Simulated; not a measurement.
The calculation used an electronic-structure code, DFT PBE, scalar-relativistic, plane waves, PAW. Cutoff 420 eV, Γ-centred meshes of about 0.25 Å⁻¹ or finer for metals and 0.3 Å⁻¹ for insulators (2π included), Gaussian smearing. No spin polarisation.

All energies are static (0 K, no zero-point motion).

Compare these two cells of ScIn2Sb3, each relaxed at this level.

A. Space group I-4m2 (No. 119), tetragonal, a = 4.697 Å, c = 19.862 Å. Around Sc lie 4 Sb at 2.86 Å; around In lie 4 Sb at 2.87–2.88 Å; around Sb on a site of symmetry -4m2 lie 4 In at 2.87 Å; Sb on a site of symmetry 2mm is surrounded by 2 Sc at 2.86 Å and 2 In at 2.88 Å.

B. Space group Cmmm (No. 65), orthorhombic, a = 4.117 Å, b = 17.860 Å, c = 4.584 Å. Sc is surrounded by 8 Sb at 3.08–3.09 Å; In is surrounded by 4 Sb at 3.21 Å, 2 In at 3.24 Å and 2 Sb at 3.82 Å; Sb on a site of symmetry mmm has 4 Sc at 3.08 Å and 4 Sb at 3.25 Å; around Sb on a site of symmetry m2m lie 2 Sc at 3.09 Å, 4 In at 3.21 Å and 2 Sb at 3.25 Å.

Question: Which would you expect to be lower, and how large is the difference?

Answer: B is lower, by 10 meV/atom. A has Sc and In ordered on zinc blende sites, space group I-4m2 (No. 119), 36.5 Å³/atom and a gap of 0.36 eV on its mesh; B has space group Cmmm (No. 65), 28.1 Å³/atom and no gap. Counting Sb atoms around In and Sc (those within 1.25 times the shortest such distance or 1.15 times the sum of covalent radii, 1.27 where that leaves under three; a plus sign parts nearer from farther groups), A has Sc 4, In 4 and B has Sc 8, In 4+2. The denser one is the lower, and pressure would at first widen the difference. Both come from trial cells of a structure search, whose lowest cell (P3m1, 33.4 Å³/atom) lies 27 meV/atom below the lower of the two.

For metals, differences of a few meV/atom aren't resolved. Spin–orbit coupling, which can matter for Sb, is left out. Kohn–Sham gaps at this level usually fall short of measured ones. The missing spin–orbit coupling can work the other way here. Trial moments fell under 0.15 μB along the way in Cmmm; another start might hold them. Small gaps are read on the mesh alone, and bands can cross between its points. Cells relaxed within their symmetry can be saddle points. Some types were kept out of the candidates beforehand, so the set may lack a known form.

Wall times with 6 atoms in the input, where recorded: PBE single point, 13 s; PBE cell relaxation (3 runs), 2 to 3.1 min each. They ran on one thread of AMD EPYC 9R45 (Zen 5). Launch command: `dft run input.yaml --threads 1 --pin off --max-ram 2560MiB --backend cpu --events-out ev --progress --plain --runs-dir out`. Each time covers all that its run computed. The hosts were shared, so the times are rough. The program was a development build.
